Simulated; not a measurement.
Recipe of this trial structure of TlPtN: random cell by space group and Wyckoff sites (Cmcm, No. 63). Its size is a rough estimate.

```xyz
6
Lattice="2.0564 -3.9086 0.0000 2.0564 3.9086 0.0000 0.0000 0.0000 7.8623" Properties=species:S:1:pos:R:3 pbc="T T T"
Tl    2.0564    3.1391    1.9656
Tl    2.0564   -3.1391    5.8968
Pt    2.0564    0.0000    0.0000
Pt    2.0564    0.0000    3.9312
N     0.0000    0.0000    0.0000
N     0.0000    0.0000    3.9312
```

Theory: DFT PBE, scalar-relativistic, plane waves, PAW. Cutoff 420 eV, Gaussian smearing, Γ-centred meshes. Cell and atoms relax first on a coarse mesh, the cell is then made exact in the group found at 0.06 to 0.08 Å, and last on a converged mesh; the steps can't lower the symmetry of their start. No spin polarisation.

A guess keeps its type if space group and coordination stay and the shape of the cell changes little (axis ratios within about 15 %, angles within 6°); the volume may change.

**Question.** Does it keep its structure type, or change into something else?

**Answer.** It doesn't keep its type. The symmetry stays Cmcm (No. 63). The volume per atom grows by 12.0 %, from 21.1 to 23.6 Å³. The shortest distance goes from 2.06 Å (Pt–N) to 1.84 Å (Pt–N). Counting neighbours within 15 % of an atom's shortest distance, the start has N 4, Pt 2, Tl 2 and the end N 2, Pt 2, Tl 4. In detail, at the end Tl has 2 N at 3.04 Å, 2 Pt at 3.17 Å, 4 Pt at 3.55 Å, 4 N at 3.67 Å and 2 Tl at 3.67 Å; around Pt lie 2 N at 1.84 Å, 2 Tl at 3.17 Å and 4 Tl at 3.55 Å; around N lie 2 Pt at 1.84 Å, 2 Tl at 3.04 Å, 4 Tl at 3.67 Å and 2 N at 3.67 Å.

```
Tl Pt N
1.0
     1.83670   -4.43519    0.00000
     1.83670    4.43519    0.00000
     0.00000    0.00000    8.68821
Tl Pt N
2 2 2
Direct
  0.23906 0.76094 0.25000
  0.76094 0.23906 0.75000
  0.50000 0.50000 0.00000
  0.50000 0.50000 0.50000
  0.00000 0.00000 0.00000
  0.00000 0.00000 0.50000
```

The last run used a 10×10×4 mesh (in the run's order of axes) for its 6-atom cell and Gaussian smearing of 0.10 eV. These runs have no spin–orbit coupling, which can matter for Pt and Tl. Symmetry constrained the relaxation, so the result can be a saddle point. Another cell of the same search, in P4/mmm, lies 187 meV/atom lower, so this cell isn't the stable form at this level.

Wall times with 6 atoms in the input, where recorded: PBE single point (2 runs), 41 s each; PBE cell relaxation (3 runs), 48 s to 3.9 min each. They ran on one thread of Arm Neoverse V1. Launch command: `dft run input.yaml --threads 1 --pin off --max-ram 2560MiB --backend cpu --events-out ev --progress --plain --runs-dir out`. This isn't a like-for-like benchmark. The hosts were shared, so the times are rough. The program was a development build.
